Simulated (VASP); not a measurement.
**A VASP 6.6.1 single-point calculation on SnGe**

INCAR

```
SIGMA = 0.02
IBRION = -1
PREC = Accurate
LREAL = .FALSE.
NELM = 120
EDIFF = 1E-7
ISIF = 2
LWAVE = .FALSE.
ISMEAR = -1
LASPH = .TRUE.
NSW = 0
NBANDS = 21
LCHARG = .FALSE.
GGA = CA
ENCUT = 350
```

KPOINTS

```
KPOINTS created by Atomic Simulation Environment
0
Gamma
8 8 8
0 0 0
```

POSCAR

```
Sn Ge
 1.0000000000000000
     0.0000000000000000    3.0655891980195684    3.0655891980195684
     3.0655891980195684    0.0000000000000000    3.0655891980195684
     3.0655891980195684    3.0655891980195684    0.0000000000000000
 Sn  Ge
   1   1
Cartesian
  0.0000000000000000 -0.0000000000000000 -0.0000000000000000
  1.5327945990097842  1.5327945990097842  1.5327945990097842
```

The recommended LDA PAW datasets give the neutral cell 28 valence electrons.

Command

```
mpirun -np 1 vasp_std
```

Q: Predict the outcome of this run.

A: It converged. Results: gap between bands v and c on the k mesh -0.17 eV (bands overlap: a metal); least direct gap on the k mesh 0.00 eV; pressure -2.1 GPa. Band v is the last that the valence electrons fill when counted band by band, and c is the next.

OSZICAR

```
N       E                     dE             d eps       ncg     rms          rms(c)
DAV:   1     0.192389511711E+03    0.19239E+03   -0.11659E+04  1327   0.221E+03
DAV:   2     0.191130199603E+02   -0.17328E+03   -0.16889E+03  1223   0.517E+02
DAV:   3    -0.866931122411E+01   -0.27782E+02   -0.27658E+02  1398   0.143E+02
DAV:   4    -0.973366870436E+01   -0.10644E+01   -0.10640E+01  1398   0.314E+01
DAV:   5    -0.976155578911E+01   -0.27887E-01   -0.27886E-01  1637   0.505E+00    0.326E+00
DAV:   6    -0.963063564235E+01    0.13092E+00   -0.10615E-01  1637   0.322E+00    0.184E+00
DAV:   7    -0.958368083330E+01    0.46955E-01   -0.80368E-02  1339   0.220E+00    0.307E-01
DAV:   8    -0.958272999020E+01    0.95084E-03   -0.95118E-03  1421   0.120E+00    0.885E-02
DAV:   9    -0.958286507745E+01   -0.13509E-03   -0.78931E-04  1378   0.268E-01    0.417E-02
DAV:  10    -0.958287800482E+01   -0.12927E-04   -0.73496E-05  1681   0.117E-01    0.761E-03
DAV:  11    -0.958287736302E+01    0.64180E-06   -0.12525E-05  1660   0.625E-02    0.328E-03
DAV:  12    -0.958287733068E+01    0.32343E-07   -0.13293E-06  1413   0.122E-02    0.944E-04
DAV:  13    -0.958287735512E+01   -0.24443E-07   -0.15003E-07  1110   0.444E-03
   1 F= -.95828774E+01 E0= -.95827494E+01  d E =-.255817E-03
```

On sound settings LDA gives a gap of -0.17 eV on its mesh and a pressure of -1.9 GPa for the intended cell.

The VASP run behind this (2 atoms in its input) took 8.9 s (wall time) on one MPI rank of Intel Xeon 6975P-C. The host was shared with other jobs.
